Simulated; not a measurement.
**What DFT gives for K₂TeBr₆**

```yaml
crystal:
  lattice:
    - [0.03404, 5.50971, 5.63709]
    - [5.42616, 0.12188, 5.54925]
    - [5.48362, 5.47933, 0.06442]
  atoms:
    - { symbol: K, position: [0.28181, 0.24383, 0.23693] }
    - { symbol: K, position: [0.73339, 0.79063, 0.75141] }
    - { symbol: Te, position: [0.03260, 0.01344, 0.97801] }
    - { symbol: Br, position: [0.75084, 0.28460, 0.21153] }
    - { symbol: Br, position: [0.28429, 0.68805, 0.25034] }
    - { symbol: Br, position: [0.27423, 0.79189, 0.70746] }
    - { symbol: Br, position: [0.69090, 0.24428, 0.77124] }
    - { symbol: Br, position: [0.23785, 0.25777, 0.74770] }
    - { symbol: Br, position: [0.75636, 0.76661, 0.23298] }
```

The numbers come from plane-wave PAW DFT: r2SCAN, no spin polarisation, 500 eV, 3×3×3 (shifted by 0.5, 0, 0 steps) k points, gaussian occupations (width 0.0594 eV). Nothing was relaxed.

Task: What do density and ELF say about some of the short contacts?

Result: Te–Br at 2.50 Å: least valence density 0.59 e/Å³ and ELF 0.54 there. Br–Br at 3.34 Å: least valence density 0.09 e/Å³ and ELF 0.06 there, a closed-shell (ionic or weak) contact. K–Br at 3.42 Å: least valence density 0.06 e/Å³ and ELF 0.03 there, a closed-shell (ionic or weak) contact. Both are smooth PAW fields, read partly inside the augmentation spheres.

Task: What is the formation energy?

Result: -1.05 eV an atom against the elements' usual phases (free molecules for gases, crystals otherwise, with no correction for O₂ or N₂), so it is bound against them; other compounds may still compete. Relaxing would lower it.

Task: What is the band gap?

Result: The gap on the k mesh is 1.62 eV; the mesh may miss the band edges, so the true gap of this level can be smaller.

Task: Where is the largest force?

Result: The largest is on Te3: 2.63 eV/Å, components (0.23, -0.50, -2.57). It makes 165° with the line to a nearest neighbour, Br8 at 2.50 Å, pointing away from it.

Task: Which orbitals make up the band edges?

Result: Within 0.7 eV of the edges, the states project mainly on Br p (96 %) below the gap and on Te p (48 %) and Br p (47 %) above it.

Origin: a known structure type with other elements, at an estimated volume, so it need not be a known compound. Caveats: an odd or shifted mesh can miss the band edges, so this level's true gap may be smaller; no spin-orbit coupling, which can shift this gap by tenths of an eV; atoms or cell far from equilibrium.

The run behind this (9 atoms in its input) needed 2.1 min of wall time on one thread (processor not recorded). The program was a development build.
